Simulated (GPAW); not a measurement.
Here is a GPAW 26.7.0 calculation.

The input run.py:

```python
from ase.filters import FrechetCellFilter
from ase.io import read, write
from ase.optimize import BFGS
from gpaw import GPAW, PW

atoms = read('POSCAR')

calc = GPAW(mode=PW(600),
            xc='MGGA_X_TPSS+MGGA_C_TPSS',
            kpts={'size': (8, 8, 8), 'gamma': True},
            occupations={'name': 'fermi-dirac', 'width': 0.05},
            nbands=15,
            convergence={'density': 1e-05, 'energy': 1e-05},
            eigensolver='davidson',
            maxiter=150,
            txt='gpaw.txt')
atoms.calc = calc
opt = BFGS(FrechetCellFilter(atoms), trajectory='relax.traj', logfile='-')
done = opt.run(fmax=0.02, steps=60)
calc.write('gs.gpw')
write('result.traj', atoms)
print('Converged:', done)
print('Cell:', atoms.cell.cellpar().round(4))
print('Volume:', round(atoms.get_volume(), 4))
print(atoms.get_scaled_positions().round(5))
```

File POSCAR:

```
Nb
1.0
    2.7196400000      0.0000000000      0.0000000000
    0.0000000000      2.7196400000      0.0000000000
    0.0000000000      0.0000000000      2.7196400000
Nb
1
Direct
    0.5000000000      0.5000000000      0.5000000000
```

Potentials or basis: GPAW PAW data sets (gpaw-data 1.2.1), pw.

Run with:

```sh
$ OMP_NUM_THREADS=1 python run.py
```

(1) What does it give for the band gap on the k mesh?

(2) Estimate the relaxed cell.

(3) What does it give for the space group after relaxing (to 0.05 Å)?

Results:

(1) none (metal or under the smearing width).

(2) a = 2.690 Å, b = 2.690 Å, c = 2.690 Å, α = 90.00°, β = 90.00°, γ = 90.00°.

(3) Pm-3m (No. 221).

Caveat: the real-space grid changes only in steps as the cell moves.

The TPSS cell relaxation behind this needed 57 s of wall time on one thread of Arm Neoverse V1. The host was shared, so the time is rough.
